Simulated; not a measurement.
**NaGdSe2 (NaFeO2-type structure)**

Computed with an electronic-structure code (plane waves, PAW, 420 eV cutoff): PBE+U (U_eff = 6 eV on Gd 4f), scalar-relativistic, collinear spin, Γ-centred 6×6×6 mesh, 0.05 eV Gaussian smearing. The datasets are the program's generated set soft_2.

```xyz
4
Lattice="2.0966 1.2105 7.0065 -2.0966 1.2105 7.0065 0.0000 -2.4210 7.0065" Properties=species:S:1:pos:R:3 pbc="T T T"
Na    0.0000    0.0000   10.5097
Gd    0.0000    0.0000    0.0000
Se    0.0000    0.0000    5.3839
Se    0.0000    0.0000   15.6355
```

The start was a prototype's sites filled with these elements, not a measured cell.

Magnetic state: ferromagnetic, site spin moments Gd 7.01 μB.

The cell above was scaled in volume, and shape and atoms were relaxed at each volume within its symmetry. Energies are counted from the cell above.

```csv
V (Å³/atom),ΔE (meV/atom),P from the stress (GPa)
25.206,10.19,2.34
25.606,5.24,1.63
26.140,1.27,0.78
26.673,0.00,0.03
27.207,1.14,-0.68
27.740,4.45,-1.30
28.540,12.97,-2.10
29.341,25.16,-2.78
```

Task: Do the energies and the pressures agree? Compare −ΔE/ΔV between neighbouring points (1 meV/Å³ = 0.1602 GPa) with the mean of their pressures.

Result: 
```
interval (Å³/atom)  −ΔE/ΔV (GPa)  mean P (GPa)
    25.21 to 25.61           2.0           2.0
    25.61 to 26.14           1.2           1.2
    26.14 to 26.67           0.4           0.4
    26.67 to 27.21          -0.3          -0.3
    27.21 to 27.74          -1.0          -1.0
    27.74 to 28.54          -1.7          -1.7
    28.54 to 29.34          -2.4          -2.4
```
They differ by 0.03 GPa at most.

Task: What do the two routes give for V0, B0 and B0′?

Result: A third-order Birch–Murnaghan fit of the energies: V0 = 26.68 Å³/atom, B0 = 36 GPa, B0′ = 4.6. A polynomial of P in ln V, with B = −dP/d ln V at P = 0: V0 = 26.68 Å³/atom, B0 = 36 GPa, B0′ = 4.3.

B0·V0 = 36.2 GPa × 26.68 Å³ = 6.03 eV/atom sets the scale: near the minimum ΔE ≈ ½ B0 V0 x², with x = V/V0 − 1, and a pressure of 0.4 GPa squeezes the volume by about 1 %. At the ends of the curve: x = −5.5 % predicts 9.2 meV/atom and the run gives 10.2; x = +10.0 % predicts 30.1 meV/atom and the run gives 25.2. Compression costs more and expansion less than the parabola says, since the crystal stiffens as it shrinks; B0′ measures that.

These numbers lack spin–orbit coupling. The run wasn't fully tested for a lower electronic state. Site moments are of spin, integrated over atomic spheres.

Cost: 8 of the runs behind this (inputs of 4 atoms) took 39 to 51 s of wall time each (median 47 s), on 2 threads of Arm Neoverse V2. Launch command: `dft run input.yaml --threads 2 --pin off --max-ram 2662MiB --backend cpu --events-out ev --progress --plain --runs-dir out`. The hosts were shared with other jobs. The program was a development build.
